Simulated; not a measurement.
# What a trial cell of CoOs3 relaxes into

Computed with an electronic-structure code, DFT PBE, scalar-relativistic, plane waves, PAW. Cutoff 420 eV, Γ-centred k mesh, Gaussian smearing, collinear spin, first started from parallel moments.

The start puts CoOs3 on the BiF3 (D0_3) structure type (Fm-3m, No. 225), with Co in place of Bi, Os in place of F, at a guessed volume.

```xyz
4
Lattice="0.0000 3.0561 3.0561 3.0561 0.0000 3.0561 3.0561 3.0561 0.0000" Properties=species:S:1:pos:R:3 pbc="T T T"
Co    0.0000    0.0000    0.0000
Os    3.0561    3.0561    3.0561
Os    1.5280    1.5280    1.5280
Os    4.5841    4.5841    4.5841
```

Steps on the 6×6×6 mesh (4 atoms). 4 of 5 steps are shown, and the free energy counts from the last. Trial steps that were taken back and renewals of the plane-wave basis can be among the rows.

| step | ΔF (meV/atom) | V (Å³/atom) | P (GPa) |
| --- | --- | --- | --- |
| 1 | 9.3 | 14.27 | -7.76 |
| 2 | 18.1 | 13.40 | 12.37 |
| 3 | -0.2 | 13.92 | -0.54 |
| 5 | 0.0 | 13.90 | 0.01 |

A final relaxation ran on a 14×14×14 mesh. The relaxed crystal, Fm-3m (No. 225):

Space group Fm-3m (No. 225). a = 6.059 Å, b = 6.059 Å, c = 6.059 Å, α = 90.00°, β = 90.00°, γ = 90.00°
| atom | site | symmetry | x | y | z |
| --- | --- | --- | --- | --- | --- |
| Co | 4a | m-3m | 0.0000 | 0.0000 | 0.0000 |
| Os | 4b | m-3m | 0.5000 | 0.0000 | 0.0000 |
| Os | 8c | -43m | 0.2500 | 0.7500 | 0.7500 |

```yaml
Volume_per_atom: 13.90 Å³
Density: 18.80 g/cm³
Energy_over_the_elements: 0.63 eV/atom
Gap_on_the_14×14×14_mesh: 0 eV (a metal)
Net_moment_per_atom: 0.48 μB
Largest_site_moment: 1.64 μB
```

Energies over the elements count from the elements' standard structures at the same level, with no empirical corrections.

The final run used a 14×14×14 mesh on its 4-atom cell and 0.10 eV smearing. For metals, differences of a few meV/atom aren't resolved. Spin–orbit coupling is left out.

Symmetry constrained the relaxation, so the result can be a saddle point.

Cost: 3 runs of about 2.7 core-minutes in all, on Arm Neoverse V2 (shared hosts).